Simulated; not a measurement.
**Settings compared: V3As**

The command:

```bash
dft run input.yaml --threads 1 --pin off --max-ram 2560MiB --backend cpu --events-out ev --progress --plain --runs-dir out
```

Input:

```yaml
crystal:
  lattice:
    - [4.027184, 0.0, 0.0]
    - [0.0, 4.027184, 0.0]
    - [0.0, 0.0, 4.027184]
  atoms:
    - { symbol: V, position: [0.0, 0.5, 0.5] }
    - { symbol: V, position: [0.5, 0.0, 0.5] }
    - { symbol: V, position: [0.5, 0.5, 0.0] }
    - { symbol: As, position: [0.0, 0.0, 0.0] }
  symmetry: { tolerance: 0.0003 }
kpoints:
  mp_grid: { grid: [5, 5, 5], shift: [0, 0, 0] }
magnetization:
  spin_polarized: false
scf:
  occupations: { method: fermi_dirac }
hamiltonian:
  pseudopotentials: { kind: paw }
  xc: pbe
basis:
  ecutwfc: 420
output:
  forces: true
  stress: true
  eigenvalues: true
```

Origin of the cell: a known structure type with other elements, at an estimated volume, so it need not be a known compound.

The smearing width isn't typed, so it takes its default of 0.1 eV.

Output of this run (shortened):

```
SCF iter   1: F=—  HF=-13593.572308 eV  Δρ=4.98e-3  dr2=5.64e-3
SCF iter   2: F=—  HF=-13593.573660 eV  Δρ=2.90e-3  dr2=2.17e-3
SCF iter   3: F=—  HF=-13593.574111 eV  Δρ=3.64e-4  dr2=1.03e-4
SCF iter   4: F=—  HF=-13593.574103 eV  Δρ=1.08e-4  dr2=8.97e-6
SCF iter   5: F=—  HF=-13593.573989 eV  Δρ=4.82e-5  dr2=2.03e-6
SCF iter   6: F=—  HF=-13593.573988 eV  Δρ=1.57e-5  dr2=1.17e-7
SCF iter   7: F=-13593.573988 eV  HF=-13593.573988 eV  Δρ=2.63e-6  dr2=4.08e-9
SCF 1 converged in 7 iterations: F = -13593.573988 eV  dr2 = 4.08e-9
SCF converged after 7 iterations
Free energy (F): -13593.573988 eV
Harris-Foulkes:  -13593.573988 eV  (|F-HF|=2.51e-9)
Internal energy: -13593.471376 eV  (E = F + TS)
E sigma→0 (E₀):  -13593.522682 eV
Entropy (-TS):   -0.102612 eV (-25.653 meV/atom)
Fermi energy:    14.176845 eV
--- Per-component energies (eV) ---
  E_band       = -732.009370
  E_kinetic    = 1099.480158
  E_local      = -4426.697124  (includes V_loc(G=0)·N_el)
  E_nonlocal   = -803.882160
  E_hartree    = 2166.185829
  E_xc         = -465.383137
  E_vxc        = -568.534492  (∫ρ·V_xc dr)
  E_paw        = -5175.584030  (= ΣΔE_a)
  E_vpaw       = -364.744683  (= ΣTr[D̂ρ^β])
  E_aug_tail   = 0.000801  (compensation charges beyond the density's cutoff)
  E_ewald      = -5987.591713
  E_smearing   = -0.102612  (= −TS)
  Σ components = -13593.573988   (vs F -13593.573988, Δ=0.00e0)
--- Forces (eV/Å), atoms counted from 1 ---
  atom   1  V      0.000000    -0.000000    -0.000000
  atom   2  V      0.000000    -0.000000     0.000000
  atom   3  V     -0.000000     0.000000    -0.000000
  atom   4  As     0.000000     0.000000    -0.000000
  max |Σ_I F_I| component: 0.0 eV/Å
--- Stress (GPa, compression-positive) ---
      -23.311545      -0.000000       0.000000
       -0.000000     -23.311545       0.000000
        0.000000       0.000000     -23.311545
  P = ⅓ Tr σ = -23.3115 GPa (-233.115 kbar)
```

The same input was run again with these changes:

1. `scf.occupations.method` fermi_dirac → gaussian; `scf.occupations.width` default → 0.01; `hamiltonian.pseudopotentials` { kind: paw } → { kind: nc, accuracy: standard }; `scf.algorithm` default → density_mixing
2. `hamiltonian.hubbard` default → { sites: [{ species: V, l: d, u_eff: 3.0 }], double_counting: fll }; `scf.mixing.algorithm` default → broyden; `scf.mixing.beta` default → 0.1
3. `scf.occupations.method` fermi_dirac → tetrahedron; typed moments: none
4. `scf.eigensolver.kind` default → davidson; `kpoints.mp_grid.grid` [5, 5, 5] → [3, 3, 3]

| run | end | SCF iterations | P (GPa) | max force component (eV/Å) | moment (μB) | ΔE(σ→0) (meV/atom) |
| --- | --- | --- | --- | --- | --- | --- |
| base | converged | 7 | -23.31 | 0.000 | – | 0 |
| 1 | converged | 9 | -61.44 | 0.000 | – | – |
| 2 | converged | 18 | -19.47 | 0.000 | – | – |
| 3 | converged | 7 | -23.46 | 0.000 | – | -2.47 |
| 4 | converged | 7 | -23.30 | 0.000 | – | 11.53 |

Energies are compared only where functional, datasets, charge and starting cell are the same.

Not properties of the system: run 4 (too coarse or loose: `kpoints.mp_grid.grid` = [3, 3, 3]).

Caveats of the base run: no spin polarisation, so a magnetic state may lie lower; the k mesh is coarse if the cell is a metal.

Run 1: the cutoff lies below the datasets' advice.
Run 3: forces and stress under tetrahedra may miss the slope of the energy.

Time of the base run: 1.3 s on 1 thread of AMD EPYC 7R43 64-Core Processor (Zen 3), with other jobs on the host, peak memory 0.38 GiB, from the program's own first density.
